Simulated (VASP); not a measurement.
Here is a VASP 6.6.1 calculation.

File INCAR:

```
PREC = Accurate
ENCUT = 600
EDIFF = 1E-6
ISMEAR = 0
SIGMA = 0.02
LREAL = False
LASPH = True
NELM = 100
ALGO = Normal
ISIF = 3
LWAVE = False
LCHARG = False
GGA = PE
IBRION = 2
NSW = 100
EDIFFG = -0.01
```

Contents of KPOINTS:

```
Automatic mesh
0
Gamma
  6 6 6
```

POSCAR

```
Be2C
1.0
   -3.3028000000      3.3028000000      3.3028000000
    3.3028000000     -3.3028000000      3.3028000000
    3.3028000000      3.3028000000     -3.3028000000
Be C
6 3
Direct
    0.5000000000      0.7500000000      0.2500000000
    0.5000000000      0.2500000000      0.7500000000
    0.2500000000      0.7500000000      0.5000000000
    0.7500000000      0.2500000000      0.5000000000
    0.2500000000      0.5000000000      0.7500000000
    0.7500000000      0.5000000000      0.2500000000
    0.5000000000      0.0000000000      0.5000000000
    0.5000000000      0.5000000000      0.0000000000
    0.0000000000      0.5000000000      0.5000000000
```

Potentials or basis: VASP PAW PBE potentials, release 64 (Be, C).

Launch:

```bash
$ cat potpaw_PBE.64/Be/POTCAR potpaw_PBE.64/C/POTCAR > POTCAR
$ mpirun -np 1 vasp_std > vasp.out
```

Problem. Estimate the space group after relaxing (to 0.05 Å).

Solution. Im-3m (No. 229).

Problem. Predict the relaxed cell.

Solution. a = 5.679 Å, b = 5.679 Å, c = 5.679 Å, α = 109.47°, β = 109.47°, γ = 109.47°.

Problem. Predict the band gap on the k mesh.

Solution. 1.33 eV, indirect (least direct gap 1.71 eV).

Step by step:
```csv
step,energy change (eV),largest force (eV/Å),pressure (GPa),volume (Å³)
1,0.0000,0.0000,-1.63,144.11
2,-0.0159,0.0000,0.16,140.74
3,-0.0160,0.0000,0.00,141.02
```

A k mesh can miss the band edges. PBE gaps usually lie below the measured ones, often by a third to a half.

The PBE cell relaxation behind this (9 atoms in its input) took 83 s of wall time on one MPI rank of Intel Xeon 6975P-C (Granite Rapids). The host was shared, so the time is rough.
